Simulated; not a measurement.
## Is this Cd₅Te₃Se₂ stable against decomposition?

Theory: DFT PBE, scalar-relativistic, plane waves, PAW. All cells share a 420 eV cutoff and Γ-centred k meshes spaced at most about 0.3 Å⁻¹ (2π included). No spin polarisation.

Formation energies are uncorrected and refer to the elements' standard structures at the same level.

These are static total energies at zero pressure. Spin–orbit coupling, which can matter for Te, is left out. The reference forms of Se and Te are held partly by dispersion forces, which this level lacks.

The competitors are the elements and 10 reference phases of this chemical system (from databases or known types, among them Cd2TeSe, Cd4Te3Se, Cd4TeSe3, CdSe, CdSe2, CdTe, CdTe2, Te3Se), relaxed at the same level; other known phases may be missing.

The candidate was reached from: Te and Se ordered on zinc blende sites.

```
Cd Te Se
1.0
    -2.28211    2.28211   16.08887
     2.28211   -2.28211   16.08887
     2.28211    2.28211  -16.08887
Cd Te Se
5 3 2
Direct
  0.89438 0.89438 0.00000
  0.50000 0.50000 0.00000
  0.10562 0.10562 0.00000
  0.69735 0.69735 0.00000
  0.30265 0.30265 0.00000
  0.55286 0.05286 0.50000
  0.75000 0.25000 0.50000
  0.94714 0.44714 0.50000
  0.15146 0.65146 0.50000
  0.34854 0.84854 0.50000
```

The lowest competing mixture at this composition:

```csv
phase,space group,source,share of atoms,ΔE_f (eV/atom)
CdSe,F-43m (No. 216),Materials Project,0.4000,-0.633
CdTe,F-43m (No. 216),COD,0.6000,-0.464
```

**Question.** What are the hull's energy here, the candidate's formation energy and its margin?

**Answer.** The hull lies at -0.532 eV/atom, the weighted sum of the last column. The candidate has -0.520 eV/atom, which is 12 meV/atom above it. The candidate matches no cell in the subsets of the Crystallography Open Database and the Materials Project at hand. Such a margin is small enough for a metastable phase. Whether it is a true minimum wasn't tested by phonons.
